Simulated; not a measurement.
Level of theory: DFT PBE, scalar-relativistic, plane waves, PAW. Cutoff 420 eV, Γ-centred meshes of about 0.25 Å⁻¹ or finer for metals and 0.3 Å⁻¹ for insulators (2π included), Gaussian smearing. Collinear spin where magnetic atoms keep a moment.

All energies are static (0 K, no zero-point motion).

Two forms of LiFeCl₄ were relaxed alike.

A. (ferromagnetic moments up to 3.6 μB)

```xyz
6
Lattice="3.7021 2.1374 3.4856 -3.7021 2.1374 3.4856 0.0000 -4.2748 3.4856" Properties=species:S:1:pos:R:3 pbc="T T T"
Li    0.0000    0.0000    4.4299
Fe    0.0000    0.0000    1.0280
Cl   -1.9379    1.1188    5.4464
Cl    0.0000   -2.2377    5.4464
Cl    1.9379    1.1188    5.4464
Cl    0.0000    0.0000    9.3511
```

B. (ferromagnetic moments up to 3.8 μB)

```xyz
6
Lattice="4.0300 -4.8128 0.0000 4.0300 4.8128 0.0000 0.0000 0.0000 3.5829" Properties=species:S:1:pos:R:3 pbc="T T T"
Li    4.0300    0.0000    1.7915
Fe    0.0000    0.0000    0.0000
Cl    4.0300    3.1603    1.7915
Cl    4.0300   -3.1603    1.7915
Cl    2.3707    0.0000    0.0000
Cl    5.6893    0.0000    0.0000
```

Problem. Which is lower in energy, and by how much?

Solution. A is lower, by 42 meV/atom. A has space group R3m (No. 160), 27.6 Å³/atom and a gap of 1.25 eV on its mesh; B has space group Cmmm (No. 65), 23.2 Å³/atom and a gap of 0.19 eV. Counting Cl atoms around Fe and Li (those within 1.25 times the shortest such distance or 1.15 times the sum of covalent radii, 1.27 where that leaves under three), A has Li 3, Fe 4 and B has Li 4, Fe 6. Both come from trial cells of a structure search.

Weakly bound directions are ill-defined at this level, which has no dispersion term (R3m, Cmmm), and this can change margins and order among such cells. Kohn–Sham gaps at this level usually fall short of measured ones. No Hubbard U is applied to the 3d shell of Fe. The magnetic state reached may not be the lowest. Small gaps are read on the mesh alone, and bands can cross between its points. With atoms moved at random, A came back. B had no clear such test and can be a saddle point. Some candidate types were left out of the draw beforehand, so a known form may be missing.

Wall times, where recorded: PBE cell relaxation (2 runs, 6 atoms), 70 s to 1.8 min each on one thread; PBE phonon run, 2.7 min on 3 threads. They ran on AMD EPYC 9R45 (Zen 5). Launch command of the longest: `dft run input.yaml --threads 3 --pin off --max-ram 7680MiB --backend cpu --events-out ev --progress --plain --runs-dir out`. Each time covers all that its run computed. The hosts were shared, so the times are rough. The program was a development build.
